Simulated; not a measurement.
Stackings of close-packed layers of Fe (one atom a layer), each relaxed to a stress under 0.05 GPa; h and k mark layers whose two neighbours have the same or different letters; energies count from the stacking AB (P6_3/mmc).

Method: DFT PBE, scalar-relativistic, plane waves, PAW.

Cutoff 420 eV, Gaussian smearing of 0.10 eV, energies at zero smearing, symmetry of each start kept, collinear spin where a moment is listed.

| start | atoms | k mesh | excess energy (meV/atom) | spacing of like layers (Å) | a (Å) | size of the moment (μB per cell) |
| --- | --- | --- | --- | --- | --- | --- |
| ABC (kkk) | 3 | 18×18×7 | -42.8 | 2.116 | 2.563 | 7.78 |
| ABAC (khkh) | 4 | 18×18×5 | -23.4 | 2.166 | 2.535 | 10.34 |
| ABCACB (hkkhkk) | 6 | 18×18×4 | -31.8 | 2.154 | 2.540 | 15.46 |
| ABABCBCAC (khhkhhkhh) | 9 | 18×18×3 | -18.2 | 2.171 | 2.531 | 23.24 |
| ABCAC (kkkhh) | 5 | 18×18×4 | -28.1 | 2.159 | 2.537 | 12.88 |
| ABABCBCAB (hhhkhhkkh) | 9 | 18×18×3 | -17.5 | 2.172 | 2.531 | 23.20 |

Zero in every row: gap on the mesh (eV).

Small energy differences in metals hang on the k mesh (about 10 mJ/m² or 1 to 2 meV/atom on the mesh of the relaxation).

The reference crystal is a form of Fe, which isn't its usual structure.

Time and hardware: 7 timed runs behind this (PBE cell relaxation; inputs of 2 to 9 atoms) needed 14 s to 9 min of wall time each (median 1.8 min), on 2 threads of Arm Neoverse V2 or Intel Xeon Platinum 8488C (Sapphire Rapids). The hosts were shared, so the times are rough. The program was a development build.
